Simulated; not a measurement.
# MgSe: the effect of functional

The system is MgSe, a sheet with vacuum.

```xyz
4
Lattice="4.3651 0.0000 0.0000 -2.1825 3.7803 0.0000 0.0000 0.0000 31.4125" Properties=species:S:1:pos:R:3 pbc="T T T"
Mg    0.0000    2.5202    7.9288
Mg    2.1826    1.2601   10.0712
Se    2.1826    1.2601    7.3722
Se    0.0000    2.5202   10.6278
```

The cell was built by a generator and needn't be a form met in nature.

Alike in all runs:

| Quantity | Value |
| --- | --- |
| Program | unnamed code |
| Task | single point |
| Potentials or basis | all-electron LAPW, scalar-relativistic |
| Cutoff | 203 eV (chosen from the basis error) |
| Basis error allowed | 0.002 eV/atom |
| k mesh | 7 × 7 × 1 |
| Occupations | fermi-dirac, width 0.05 eV |
| Spin | no spin polarisation |

| functional | gap on the mesh (eV) | largest force (eV/Å) | work function (eV) |
| --- | --- | --- | --- |
| PBE | 3.11 | 0.01 | 4.67 |
| LDA | ? | ? | ? |
| PBEsol | 3.03 | 0.12 | 4.75 |

Problem. What does the run with functional LDA give?

Solution. gap on the mesh 2.90 eV; largest force 0.31 eV/Å; work function 4.99 eV.

A k mesh can miss the band edges.

Wall time of the runs with 4 atoms in the input: LDA single point, 14 s; PBEsol single point, 14 s; PBE single point, 15 s. They ran on 4 threads of Intel Xeon at 2.5 GHz (Skylake/Cascade Lake). This isn't a like-for-like benchmark. The hosts were shared, so the times are rough. The program was a development build.
